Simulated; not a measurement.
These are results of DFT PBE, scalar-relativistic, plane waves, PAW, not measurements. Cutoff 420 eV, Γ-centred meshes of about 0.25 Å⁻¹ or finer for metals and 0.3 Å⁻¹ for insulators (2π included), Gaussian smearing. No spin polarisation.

All energies are static (0 K, no zero-point motion).

Compare these two cells of Te₂As, each relaxed at this level.

A.

```cif
data_structure
_symmetry_space_group_name_H-M 'C2/m'
_symmetry_Int_Tables_number 12
_cell_length_a 11.5626
_cell_length_b 4.1793
_cell_length_c 9.3130
_cell_angle_alpha 90.000
_cell_angle_beta 125.754
_cell_angle_gamma 90.000
_cell_volume 365.22
loop_
_atom_site_label
_atom_site_type_symbol
_atom_site_symmetry_multiplicity
_atom_site_Wyckoff_symbol
_atom_site_fract_x
_atom_site_fract_y
_atom_site_fract_z
_atom_site_occupancy
Te1 Te 4 i 0.07434 0.50000 0.42308 1
Te2 Te 4 i 0.31059 0.00000 0.87023 1
As1 As 4 i 0.06994 0.00000 0.84639 1
```

B.

```cif
data_structure
_symmetry_space_group_name_H-M 'R-3m:H'
_symmetry_Int_Tables_number 166
_cell_length_a 3.9611
_cell_length_b 3.9611
_cell_length_c 18.8493
_cell_angle_alpha 90.000
_cell_angle_beta 90.000
_cell_angle_gamma 120.000
_cell_volume 256.13
loop_
_atom_site_label
_atom_site_type_symbol
_atom_site_symmetry_multiplicity
_atom_site_Wyckoff_symbol
_atom_site_fract_x
_atom_site_fract_y
_atom_site_fract_z
_atom_site_occupancy
Te1 Te 6 c 0.33333 0.66667 0.90594 1
As1 As 3 a 0.00000 0.00000 0.00000 1
```

Question: Which is lower in energy, and by how much?

Answer: A is lower, by 36 meV/atom. A has space group C2/m (No. 12), 30.4 Å³/atom and no gap on its mesh; B has the anti-cadmium chloride type, space group R-3m (No. 166), 28.5 Å³/atom and no gap. Counting all near atoms (for each partner element, those within 1.25 times its shortest distance or 1.15 times the sum of covalent radii, where it is the nearest in units of that sum or under 1.3; a plus sign parts groups by distance over the sum of covalent radii; a slash parts the counts of unlike sites), A has Te 3/14, As 5 and B has Te 3+12, As 6. A holds Te–Te pairs (shortest 2.81 Å); in B the shortest Te–Te distance is 3.57 Å. Even the lower one lies +0.05 eV/atom against the reference forms of the elements (uncorrected), so neither is stable at this level. Both come from trial cells of a structure search.

No dispersion correction is applied, so the spacing and binding between layers, chains or molecules are poorly described (C2/m, R-3m), and this can change margins and order among such cells. These runs have no spin–orbit coupling, which can matter for Te. In R-3m an odd number of electrons in the primitive cell allows no gap without spin; a larger cell or a magnetic state could open one. With atoms moved at random, A came back. B had no clear such test and can be a saddle point.

Wall time of the runs, where recorded: PBE cell relaxation (2 runs, 3 to 6 atoms), 2.3 to 5.5 min each on one thread; PBE phonon run, 27 min on 3 threads. They ran on Intel Xeon at 2.7 GHz. Launch command of the longest: `dft run input.yaml --threads 3 --pin off --max-ram 7680MiB --backend cpu --events-out ev --progress --plain --runs-dir out`. The times give a sense of scale, and aren't a controlled comparison. The hosts were shared with other jobs. The program was a development build.
